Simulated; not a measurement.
# Electric field gradients in MgBeNCl

Theory: DFT PBEsol, scalar-relativistic, plane waves, PAW. Plane waves to 420 eV; Γ-centred k mesh 9×9×9; fixed occupations. No spin polarisation.

Equilibrium structure at this level:
```
Mg Be N Cl
1.0
     1.52164    0.87852    6.06005
    -1.52164    0.87852    6.06005
     0.00000   -1.75704    6.06005
Mg Be N Cl
1 1 1 1
Cartesian
  0.0000 0.0000 14.0274
  0.0000 0.0000 3.6824
  0.0000 0.0000 9.3175
  0.0000 0.0000 0.2429
```

This structure is a trial: an element of a database structure was replaced and the cell relaxed, so another structure or a mixture of phases may lie lower. The crystal is built of layers and no dispersion correction was added, so the binding between them is poorly described, and with it their spacing and whatever depends on it.

Q: Give V_zz (10²¹ V/m²) and the asymmetry η at each distinct site.

A:
```csv
atom,V_zz,η
Mg (atom 1),-0.390,0.00
Be (atom 2),1.05,0.00
N (atom 3),0.016,0.00
Cl (atom 4),9.92,0.00
```

Timing: the run behind this (4 atoms in its input, 2 SCF iterations) took 22 s (wall time) on one thread (processor not recorded). The program was a development build.
